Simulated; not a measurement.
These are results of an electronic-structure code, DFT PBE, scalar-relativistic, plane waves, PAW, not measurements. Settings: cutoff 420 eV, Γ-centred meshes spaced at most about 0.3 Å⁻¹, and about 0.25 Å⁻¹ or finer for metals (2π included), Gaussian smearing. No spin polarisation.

Temperature and zero-point effects are left out.

Two relaxed structures of Cd4SnO2:

A.

Space group Amm2 (No. 38). a = 6.228 Å, b = 9.486 Å, c = 5.257 Å, α = 90.00°, β = 90.00°, γ = 90.00°
```tsv
atom	site	symmetry	x	y	z
Cd	8f	1	0.7724	0.3386	0.1751
Sn	2b	mm2	0.5000	0.0000	0.2583
O	4e	m..	0.5000	0.1638	0.9912
```

B.

Space group Fd-3m:1 (No. 227). a = 10.667 Å, b = 10.667 Å, c = 10.667 Å, α = 90.00°, β = 90.00°, γ = 90.00°
```json
{"atom": "Cd", "site": "32e", "symmetry": ".3m", "x": "0.1049", "y": "0.1049", "z": "0.3951"}
{"atom": "Sn", "site": "8a", "symmetry": "-43m", "x": "0.5000", "y": "0.0000", "z": "0.5000"}
{"atom": "O", "site": "16d", "symmetry": ".-3m", "x": "0.3750", "y": "0.6250", "z": "0.3750"}
```

Task: Which would you expect to be lower, and how large is the difference?

Result: A is lower, by 32 meV/atom. A has space group Amm2 (No. 38), 22.2 Å³/atom and no gap on its mesh; B has space group Fd-3m (No. 227), 21.7 Å³/atom and no gap. Counting Cd or Sn atoms around O (for each partner element, those within 1.25 times its shortest distance or 1.15 times the sum of covalent radii, where it is the nearest in units of that sum or under 1.3), A has O 5 and B has O 6. Both come from invented guesses. The lowest form computed isn't among them: it has space group P-3m1 (No. 164), 21.6 Å³/atom and lies 155 meV/atom below the best shown.

Cells relaxed within their symmetry can be saddle points. Some structure types and database cells were kept out of the candidates from the start, so a known form may be missing.
